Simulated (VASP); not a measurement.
Crystal: VSe.

```
V Se
1.0
     3.31951    0.00000    0.00000
     0.00000    3.31951    0.00000
     0.00000    0.00000    3.31951
V Se
1 1
Direct
  0.00000 0.00000 0.00000
  0.50000 0.50000 0.50000
```

The cell comes from a database or a generator and needn't be the stable form of this composition.

Base run:

```yaml
Program: VASP 6.6.1
Functional: PBEsol
Potentials_or_basis: VASP PAW PBE potentials, release 64 (V_sv, Se)
Cutoff: 520 eV
k_mesh: 6 × 6 × 6
Occupations: gaussian, width 0.05 eV
Spin: collinear spin, random start
Starting_moments: "[-1.8, 0.0] μB"
Hubbard_terms: V d U = 3 eV
```

Its results: band gap on the k mesh none (metal or under the smearing width); pressure -5.7 GPa; net moment -2.97 μB per cell; site moments V -2.81; Se +0.30 μB.

**Question.** The run is repeated on the same cell with these changes: hubbard terms from V d U = 3 eV to V d U = 6 eV; moments at the start from [-1.8, 0.0] to [1.6, 0.0]. What comes out?

**Answer.** Band gap on the k mesh none (metal or under the smearing width); pressure 0.5 GPa; net moment 3.00 μB per cell; site moments V +2.92; Se -0.35 μB.

Caveats: the PAW data sets were made with another functional, which shifts forces and pressure a little.

Not every run made on this cell is shown here.

Run times: of two timed runs behind this (PBEsol+U single point; inputs of 2 atoms), the shorter needed 67 s of wall time and the longer 1.9 min, on one MPI rank of Intel Xeon Platinum 8175M (Skylake/Cascade Lake). Launch command: `mpirun -np 1 vasp_std > vasp.out`. The hosts were shared, so the times are rough.
